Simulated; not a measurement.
# Stability checks on a candidate for InGa3N4

The cell was found from a structure generator's guess, not taken from experiment.

Theory: DFT PBE, scalar-relativistic, plane waves, PAW. Settings of the last relaxation (8-atom cell): 420 eV, 6×6×6 k points, Gaussian smearing of 0.02 eV, no spin polarisation.

```
CELL_PARAMETERS angstrom
4.67336 0.00000 0.00000
0.00000 4.67336 0.00000
0.00000 0.00000 4.67336
ATOMIC_POSITIONS crystal
In 0.50000 0.50000 0.50000
Ga 0.50000 0.00000 0.00000
Ga 0.00000 0.00000 0.50000
Ga 0.00000 0.50000 0.00000
N 0.76415 0.23585 0.76415
N 0.76415 0.76415 0.23585
N 0.23585 0.23585 0.23585
N 0.23585 0.76415 0.76415
```

Energies over the elements count from the elements' standard structures at the same level (N₂ as a molecule), with no fitted energy shifts.

Problem. These tests were run: energy against the elements; random kick, then relaxation without symmetry; phonons on a 2×2×2 q mesh. What do they show?

Solution.

```csv
test,result
energy against the elements,−0.254 eV/atom
"random kick, then relaxation without symmetry",returns
phonons on a 2×2×2 q mesh,no imaginary mode on the mesh
```

It fails none of these tests. Other phases of the system weren't compared here, so this isn't yet thermodynamic stability.

The kick test ran on a coarse mesh. The run for the phonons used a 6×6×6 k mesh.

Wall times, where recorded: PBE single point (8 atoms), 1.2 s; PBE cell relaxation (8 atoms), 5.3 s; PBE phonon run, 6 min. They ran on 4 threads of Arm Neoverse V1. Launch command: `dft run input.yaml --threads 4 --pin off --max-ram 8192MiB --backend cpu --events-out ev --progress --plain --runs-dir out`. This isn't a like-for-like benchmark. The hosts were shared, and the program was a development build.
